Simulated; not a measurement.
Energy ranking of Au2S2O structures

All numbers below come from DFT PBE, scalar-relativistic, plane waves, PAW. All cells share a 420 eV cutoff and Γ-centred k meshes spaced at most about 0.3 Å⁻¹ (about 0.25 or finer for metals, 2π included). No spin polarisation.

The zero of energy is the elements' standard structures at the same level (O₂ as a molecule); no fitted shifts are applied.

Temperature and zero-point effects are left out. Larger cells and other orderings weren't all tried, so the list isn't exhaustive. Weakly bound directions are ill-defined at this level, which has no dispersion term (P4mm, Cm), and this can change margins and order among such cells. These runs have no spin–orbit coupling, which can matter for Au. The reference form of S is held partly by dispersion forces, which this level lacks.

Invented guesses were relaxed alike, and ends that match in structure were merged. ΔE counts from the first row. Coordination counts Au or S atoms around O (for each partner element, those within 1.25 times its shortest distance or 1.15 times the sum of covalent radii, where it is the nearest in units of that sum or under 1.3).

| # | reached from | type and space group | atoms | Å³/atom | coordination | ΔE (meV/atom) | gap on mesh (eV) |
| --- | --- | --- | --- | --- | --- | --- | --- |
| 1 | random cell | P4mm (No. 99) | 5 | 28.0 | O 1 | 0 | 0.00 |
| 2 | EuAs2Pd2 type (Cm) | Cm (No. 8) | 5 | 25.4 | O 1 | 69 | 0.00 |
| 3 | Li2CuO2 type (Immm) | Immm (No. 71) | 5 | 18.0 | O 4 | 293 | 0.00 |

The lowest: Space group P4mm (No. 99), tetragonal, a = 4.184 Å, c = 8.001 Å. Around S on its first site lie 1 O at 1.49 Å and 4 Au at 2.65 Å; S on its second site has 4 Au at 2.51 Å; around Au lie 4 S at 2.51–2.65 Å and 4 Au at 2.96 Å; around O lies 1 S at 1.49 Å. Its energy over the elements is −0.01 eV/atom. The formation energy is too near zero to say whether this cell lies below the elements. An observed structure of this formula, if there is one, may be missing.

```
S Au O
1.0
     4.18375    0.00000    0.00000
     0.00000    4.18375    0.00000
     0.00000    0.00000    8.00074
S Au O
2 2 1
Direct
  0.50000 0.50000 0.72806
  0.50000 0.50000 0.35003
  0.00000 0.50000 0.52431
  0.50000 0.00000 0.52431
  0.50000 0.50000 0.91418
```

The second: Space group Cm (No. 8), monoclinic, a = 10.438 Å, b = 5.031 Å, c = 4.859 Å, β = 95.2°. S on its first site has 4 Au at 2.46–2.53 Å; S on its second site is surrounded by 1 O at 1.50 Å and 4 Au at 2.48–2.60 Å; around Au on its first site lie 4 S at 2.48–2.53 Å; O is surrounded by 1 S at 1.50 Å; 1 more site not described. Counting Au or S atoms around O, the first and the second both have O 1. Cells relaxed within their symmetry can be saddle points. Some structure types and database cells were kept out of the candidates from the start, so a known form may be missing.
